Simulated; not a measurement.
# What DFT gives for Na$_{2}$Se

```xyz
3
Lattice="0.0000 3.5580 3.5580 3.5580 0.0000 3.5580 3.5580 3.5580 0.0000" Properties=species:S:1:pos:R:3 pbc="T T T"
Na    1.7790    1.7790    1.7790
Na    5.3371    5.3371    5.3371
Se    0.0000    0.0000    0.0000
```

Single point with PBE, no spin polarisation. Cutoff 420 eV, PAW datasets, 6×6×6 Γ-centred k mesh, gaussian filling (width 0.2107 eV).

Question: Which orbitals make up the band edges?

Answer: Within 0.7 eV of the edges, the states project mainly on Se p (96 %) below the gap and on Na s (65 %), Se p (17 %) and Se s (15 %) above it.

Question: Give the Bader charges.

Answer: Bader charges in e: Na +0.81, Se -1.63. In the mean Na gives up most and Se takes most.

Question: Is the cell too large or too small?

Answer: The pressure is -2.2 GPa (compression positive), so with the atoms held at these fractions the cell would first shrink.

Question: What is the band gap?

Answer: The gap is 1.72 eV, direct at the points sampled.

Origin: a known structure type with other elements, at an estimated volume, so it need not be a known compound. Caveats: wide smearing.

The run behind this (3 atoms in its input) took 15 s on one thread (processor not recorded). The program was a development build.
